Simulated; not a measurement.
Theory: DFT PBE, scalar-relativistic, plane waves, PAW. All cells share a 420 eV cutoff and Γ-centred k meshes spaced at most about 0.3 Å⁻¹ (about 0.25 or finer for metals, 2π included). No spin polarisation.

All energies are static (0 K, no zero-point motion).

Two forms of Sr2Ge2As were relaxed alike.

A. Space group I4/mmm (No. 139), tetragonal, a = 3.841 Å, c = 18.490 Å. Around Sr lie 4 As at 3.26 Å, 4 Ge at 3.41 Å, 1 Sr at 3.60 Å and 4 Sr at 3.84 Å; around Ge lie 4 Ge at 2.72 Å and 4 Sr at 3.41 Å; As is surrounded by 8 Sr at 3.26 Å and 4 As at 3.84 Å.

B. Space group Cmmm (No. 65), orthorhombic, a = 4.216 Å, b = 14.250 Å, c = 4.388 Å. Sr has 6 Ge at 3.24–3.40 Å, 1 Sr at 3.42 Å and 4 As at 3.49 Å; Ge has 2 Ge at 2.58 Å, 1 As at 2.82 Å and 6 Sr at 3.24–3.40 Å; As has 2 Ge at 2.82 Å and 8 Sr at 3.49 Å.

Question: Which form is favoured at zero pressure, and by what margin per atom?

Answer: B is lower, by 90 meV/atom. A has space group I4/mmm (No. 139), 27.3 Å³/atom and no gap on its mesh; B has space group Cmmm (No. 65), 26.4 Å³/atom and no gap. Counting As or Ge atoms around Sr (for each partner element, those within 1.25 times its shortest distance or 1.15 times the sum of covalent radii, where it is the nearest in units of that sum or under 1.3), A has Sr 8 and B has Sr 10. B holds Ge–Ge chains (shortest 2.58 Å); in A the shortest Ge–Ge distance is 2.72 Å, near bonding range too. The denser one is the lower, and pressure would at first widen the difference. Both come from invented guesses. The lowest form computed isn't among them: it has space group P-3m1 (No. 164), 30.0 Å³/atom and lies 14 meV/atom below the best shown.

Cells relaxed within their symmetry can be saddle points. Some structure types and database cells were kept out of the candidates from the start, so a known form may be missing.
